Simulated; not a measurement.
# H interstitial in LaFeAsO

Computed with a plane-wave PAW code (scalar-relativistic, PAW set soft_2): PBE, no spin polarisation, 420 eV cutoff, k-mesh 4×4×3 shifted by half a step.

The relaxed host crystal (no gap at this level of theory):

```cif
data_structure
_symmetry_space_group_name_H-M 'P 1'
_symmetry_Int_Tables_number 1
_cell_length_a 4.0174
_cell_length_b 4.0174
_cell_length_c 8.6390
_cell_angle_alpha 90.000
_cell_angle_beta 90.000
_cell_angle_gamma 90.000
_cell_volume 139.43
loop_
_atom_site_label
_atom_site_type_symbol
_atom_site_fract_x
_atom_site_fract_y
_atom_site_fract_z
_atom_site_occupancy
La1 La 0.50000 0.00000 0.14501 1
La2 La 0.00000 0.50000 0.85499 1
Fe1 Fe 0.00000 0.00000 0.50000 1
Fe2 Fe 0.50000 0.50000 0.50000 1
O1 O 0.00000 0.00000 0.00000 1
O2 O 0.50000 0.50000 0.00000 1
As1 As 0.50000 0.00000 0.63831 1
As2 As 0.00000 0.50000 0.36169 1
```

Supercell of 16 atoms, rows of the matrix [[-1,-1,0],[1,-1,0],[0,0,1]] times the cell vectors; H interstitial at (0.000, 0.000, 0.250) in fractions of the cell above. Atoms are relaxed at the host's cell, from a start shaken by 0.05 Å near the defect.

Nearest atoms to the added H: relaxed Fe 1.50 Å, As 2.17 Å, As 2.17 Å, La 2.50 Å, La 2.50 Å, O 2.68 Å.

| charge | gap of the cell on the mesh (eV) |
| --- | --- |
| 0 | 0.00 |

Formation energy of the neutral defect: 0.43 eV, taking atoms from and to the elements' standard states (no corrections for gases), so it belongs to those chemical potentials alone.

Relaxed cell at charge 0:

```
LaFeAsO H_i charge 0
1.0
    -4.0174   -4.0174    0.0000
     4.0174   -4.0174    0.0000
     0.0000    0.0000    8.6390
La Fe O As H
4 4 4 4 1
Direct
  0.7476 0.2528 0.1379
  0.2511 0.7493 0.1379
  0.7503 0.7519 0.8483
  0.2486 0.2502 0.8483
  0.9994 0.0011 0.4807
  0.4994 0.5011 0.5099
  0.9994 0.5011 0.4957
  0.4994 0.0011 0.4957
  0.4994 0.5011 0.9908
  0.9994 0.0011 0.9974
  0.9994 0.5011 0.9925
  0.4994 0.0010 0.9925
  0.7549 0.2456 0.6326
  0.2440 0.7565 0.6326
  0.2633 0.2649 0.3593
  0.7356 0.7372 0.3593
  0.9994 0.0012 0.3076
```

Caveats: small supercell, so energies and levels can be off by tenths of an eV; one random start near the defect, so other minima are possible.

Wall times, where recorded: PBE single point (16 atoms), 2.3 s; PBE cell relaxation (2 runs, 8 atoms), 15 to 20 s each; PBE relaxation (17 atoms), 2 min. They ran on 8 threads of Arm Neoverse V1. Launch command: `dft run input.yaml --threads 8 --pin off --max-ram 14336MiB --backend cpu --events-out ev --progress --plain --runs-dir out`. This isn't a like-for-like benchmark. The machines were shared with other jobs. The program was a development build.
